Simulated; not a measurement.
# Computed properties of Al3InAs4 (ordering on zincblende)

All numbers come from an electronic-structure code. The cell comes from a prototype generator: it can be a known phase or a hypothetical one. No magnetic order is allowed.

The cell is Al3InAs4, ordered on the zincblende lattice (R3m) with 8 atoms a cell; cell and atoms were relaxed with r2SCAN. Space group R3m (No. 160), trigonal; a = 4.088 Å, c = 40.122 Å in the conventional setting, 24.20 Å³ an atom. Al has 4 As at 2.44–2.49 Å; Al has 4 As at 2.46–2.49 Å; Al has 4 As at 2.46–2.48 Å; In has 4 As at 2.57–2.64 Å; As has 4 Al at 2.46–2.49 Å; As has 3 Al at 2.48 Å and 1 In at 2.64 Å; As has 1 Al at 2.44 Å and 3 In at 2.57 Å.

```cif
data_structure
_symmetry_space_group_name_H-M 'R3m:H'
_symmetry_Int_Tables_number 160
_cell_length_a 4.0883
_cell_length_b 4.0883
_cell_length_c 40.1217
_cell_angle_alpha 90.000
_cell_angle_beta 90.000
_cell_angle_gamma 120.000
_cell_volume 580.77
loop_
_atom_site_label
_atom_site_type_symbol
_atom_site_symmetry_multiplicity
_atom_site_Wyckoff_symbol
_atom_site_fract_x
_atom_site_fract_y
_atom_site_fract_z
_atom_site_occupancy
Al1 Al 3 a 0.00000 0.00000 0.00245 1
Al2 Al 3 a 0.66667 0.33333 0.08333 1
Al3 Al 3 a 0.33333 0.66667 0.16439 1
In1 In 3 a 0.00000 0.00000 0.24946 1
As1 As 3 a 0.66667 0.33333 0.02199 1
As2 As 3 a 0.33333 0.66667 0.10302 1
As3 As 3 a 0.00000 0.00000 0.18374 1
As4 As 3 a 0.66667 0.33333 0.27495 1
```

Relaxed lattice by functional, symmetry kept:
```json
{"functional": "PBE", "k mesh": "8×8×8", "a (Å)": "4.127", "c (Å)": "40.523", "volume (Å³/atom)": "24.91"}
{"functional": "r2SCAN", "k mesh": "6×6×6", "a (Å)": "4.088", "c (Å)": "40.122", "volume (Å³/atom)": "24.20"}
```

Band edges at fixed r2SCAN geometry:
```
  level  k mesh  gap (eV)      kind  edges  least direct gap (eV)
    PBE   8×8×8      0.97    direct      Γ                   0.97
PBE+SOC   8×8×8      0.86    direct      Γ                   0.86
 r2SCAN   8×8×8      1.41  indirect  Γ → F                   1.53
  HSE06   4×4×4      1.69  indirect  Γ → F                   1.80
   PBE0   4×4×4      2.36  indirect  Γ → F                   2.44
```
PBE, PBE+SOC: smearing of 0.02 eV; the others have fixed occupations.
Wave cutoffs: 420 eV, 500 eV (r2SCAN).

HSE06 gives an indirect gap of 1.69 eV, from Γ to F; the least direct gap is 1.80 eV at Γ. Spin-orbit coupling changes the PBE gap by -0.11 eV, to 0.86 eV.

r2SCAN covers 61 % of the step from PBE to HSE06. Spin-orbit coupling moves the least or the direct gap by up to 0.11 eV, so it has to be included where a tenth of an eV counts. The levels disagree on the kind of gap: direct with PBE, PBE+SOC; indirect with r2SCAN, HSE06, PBE0.

Only the levels marked +SOC include spin-orbit coupling.

Run times: 7 timed runs behind this (inputs of 8 atoms) needed 27 s to 2.5 min of wall time each (median 70 s), on 2 threads of AMD EPYC 7R13 (Zen 3), plus one NVIDIA H100 GPU for 3 of the runs. Among them: PBE band structure, 30 s on 2 threads; r2SCAN single point, 56 s on 2 threads; PBE0 single point, 70 s on one NVIDIA H100 GPU, with 2 threads; r2SCAN relaxation, 93 s on 2 threads; HSE06 single point, 1.9 min on one NVIDIA H100 GPU, with 2 threads; PBE relaxation, 2.5 min on 2 threads. Launch command of the longest: `dft run input.yaml --threads 2 --pin off --max-ram 20275MiB --backend cpu --events-out ev --progress --plain --runs-dir out`. This isn't a like-for-like benchmark. The hosts were shared with other jobs. The program was a development build.
